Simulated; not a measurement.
Input

```yaml
crystal:
  lattice:
    - [2.734308873, 0.0, 0.0]
    - [0.0, 2.734308873, 0.0]
    - [0.0, 0.0, 2.734308873]
  atoms:
    - { symbol: As, position: [0.0, 0.0, 0.0] }
hamiltonian:
  xc: pbe
  pseudopotentials:
    kind: paw
    paw:
      As: "pseudopotentials/As.paw"
basis:
  ecutwfc: 420
  fft_grid_basis: typed
kpoints:
  mp_grid: { grid: [19, 19, 19], shift: [0, 0, 0] }
magnetization:
  spin_polarized: false
scf:
  occupations: { method: fermi_dirac, width: 0.1 }
```

and its output:

```
Engine: dft, x86_64-unknown-linux-gnu
Pseudopotentials: kind: paw
Pseudopotential: As, paw, valence charge 15, recommended cutoff 420 eV (normal) 
Functional definition: PBE
  parameter kappa = 0.804
  parameter beta = 0.06672455060314922
  exchange = pbe_x(kappa = kappa, mu = beta*pi^2/3)
  correlation = pbe_c(beta = beta)
Crystal: 1 atoms, lattice volume = 20.443 Å³
Basis set: ecut = 420 eV, 389 PW (Γ)
Bands: 12, of which v1, the nominal top of the filled ones, is band 8 counted from 1 (7 counted from 0)
Symmetry: 48 space group operations
Space group: Pm-3m (ITA 221), of the structure as read, at distance tolerance 2.7e-5 Å
k-points: 220 of 6859
Non-local potential: As, projectors of the file, l = 0: 2, l = 1: 2, l = 2: 3, l = 3: 1
PAW form: soft (Blöchl's): semilocal exchange-correlation on the pseudo side does not see the compensation charge
PAW one-centre angular grid: As, 590 points (default); XC on 64 Gauss nodes
Initial density: superposition of atomic densities (neutral atoms: chi_scale 0, normalization atom), corrected by the library's trained network
Initial wavefunctions: pseudopotential atomic-orbital guess
Functional: x = pbe(κ = 0.804, μ = 0.2195149727645171), c = pbe(β = 0.06672455060314922)
SCF iter   1: F=—  HF=-4856.027585 eV  |F-HF|=—  |Δ(HF+E_count)|=         —  Δρ=9.70e-4  dr2=2.22e-4  ethr=1.77e-3  ⟨swp⟩=5.1  Hψ=15884  notcnv=0
SCF iter   2: F=—  HF=-4856.027516 eV  |F-HF|=—  |Δ(HF+E_count)|=   6.92e-5  Δρ=5.61e-4  dr2=7.27e-5  ethr=1.48e-6  ⟨swp⟩=2.4  Hψ=5673  notcnv=0
SCF iter   3: F=—  HF=-4856.027549 eV  |F-HF|=—  |Δ(HF+E_count)|=   3.34e-5  Δρ=1.80e-4  dr2=9.29e-6  ethr=4.84e-7  ⟨swp⟩=2.1  Hψ=4188  notcnv=0
SCF iter   4: F=—  HF=-4856.027544 eV  |F-HF|=—  |Δ(HF+E_count)|=   5.26e-6  Δρ=7.04e-5  dr2=1.37e-6  ethr=6.20e-8  ⟨swp⟩=2.0  Hψ=4174  notcnv=0
iter 5 did not close the SCF: its close was put off for the readings that it lacked (scf_convergence_deferred on its scf_iter line)
SCF iter   5: F=-4856.027543 eV  HF=-4856.027543 eV  |F-HF|=6.85e-8  |Δ(HF+E_count)|=   9.36e-7  Δρ=1.20e-5  dr2=7.22e-9  ethr=9.13e-9  ⟨swp⟩=2.0  Hψ=4242  notcnv=0
SCF iter   6: F=-4856.027543 eV  HF=-4856.027543 eV  |F-HF|=2.29e-9  |Δ(HF+E_count)|=   7.70e-8  Δρ=2.29e-6  dr2=1.32e-9  ethr=4.82e-11  ⟨swp⟩=1.0  Hψ=6702  notcnv=0
SCF 1 converged in 6 iterations: F = -4856.027543 eV  dr2 = 1.32e-9
SCF converged after 6 iterations
Free energy (F): -4856.027543 eV
Harris-Foulkes:  -4856.027543 eV  (|F-HF|=2.29e-9)
Internal energy: -4856.013209 eV  (E = F + TS)
E sigma→0 (E₀):  -4856.020376 eV
Entropy (-TS):   -0.014334 eV (-14.334 meV/atom)
Fermi energy:    11.157110 eV
--- Per-component energies (eV) ---
  E_band       = -222.606113
  E_kinetic    = 102.200889
  E_local      = -1577.673338  (includes V_loc(G=0)·N_el)
  E_nonlocal   = -670.656097
  E_hartree    = 884.942496
  E_xc         = -79.156838
  E_vxc        = -79.150643  (∫ρ·V_xc dr)
  E_paw        = -1834.693902  (= ΣΔE_a)
  E_vpaw       = 232.786180  (= ΣTr[D̂ρ^β])
  E_aug_tail   = 0.000007  (compensation charges beyond the density's cutoff)
  E_ewald      = -1680.976425
  E_smearing   = -0.014334  (= −TS)
  E_closure    = -0.000000  (closes the sum)
  Σ components = -4856.027543   (vs F -4856.027543, Δ=0.00e0)
```

Run time: the run behind this needed 4.2 s of wall time on one thread (processor not recorded). The program was a development build.
